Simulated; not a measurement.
Computed with DFT PBE, scalar-relativistic, plane waves, PAW. All cells share a 420 eV cutoff and Γ-centred k meshes spaced at most about 0.3 Å⁻¹ (about 0.25 or finer for metals, 2π included). Spin is collinear in cells that carry moments; the others ran without spin or lost their moments.

Temperature and zero-point effects are left out.

Problem. Order these relaxed structures of LaMn₃N₄ by energy, lowest first, with the energy over the lowest of them.
A.
(opposed, unequal moments (Mn +2.0, Mn -2.5 μB))
```xyz
8
Lattice="4.6850 0.0000 0.0000 0.0000 4.6850 0.0000 0.0000 0.0000 4.6172" Properties=species:S:1:pos:R:3 pbc="T T T"
La    0.0000    0.0000    0.0000
Mn    0.0000    2.3425    2.3086
Mn    2.3425    0.0000    2.3086
Mn    2.3425    2.3425    0.0000
N     1.3407    1.3407    1.3781
N     3.3442    3.3442    1.3781
N     1.3407    3.3442    3.2390
N     3.3442    1.3407    3.2390
```

B.
(parallel moments up to 3.6 μB)
```xyz
8
Lattice="4.6089 0.0000 0.0000 0.0000 4.6089 0.0000 0.0000 0.0000 4.6089" Properties=species:S:1:pos:R:3 pbc="T T T"
La    2.3045    2.3045    2.3045
Mn    0.0000    0.0000    2.3045
Mn    0.0000    2.3045    0.0000
Mn    2.3045    0.0000    0.0000
N     0.0000    0.0000    0.0000
N     2.3045    2.3045    0.0000
N     2.3045    0.0000    2.3045
N     0.0000    2.3045    2.3045
```

C.
(no moments)
```xyz
8
Lattice="4.5582 0.0000 0.0000 0.0000 4.5582 0.0000 0.0000 0.0000 4.5582" Properties=species:S:1:pos:R:3 pbc="T T T"
La    0.0000    0.0000    0.0000
Mn    0.0000    2.2791    2.2791
Mn    2.2791    0.0000    2.2791
Mn    2.2791    2.2791    0.0000
N     1.3589    1.3589    1.3589
N     3.1993    3.1993    1.3589
N     1.3589    3.1993    3.1993
N     3.1993    1.3589    3.1993
```

Solution. A (0 meV/atom), C (18 meV/atom), B (395 meV/atom). Forms: A P-42m; C P-43m; B Pm-3m. Counting N atoms around La and Mn (those within 1.25 times the shortest such distance or 1.15 times the sum of covalent radii): A has La 4, Mn 4; C has La 4, Mn 4; B has La 6, Mn 6. All come from invented guesses.

For metals, differences of a few meV/atom aren't resolved. A magnetic state wasn't ruled out in cells without spin, among them P-43m. Another magnetic order may lie lower. Cells relaxed within their symmetry can be saddle points. Some candidate types were left out of the draw beforehand, so a known form may be missing.
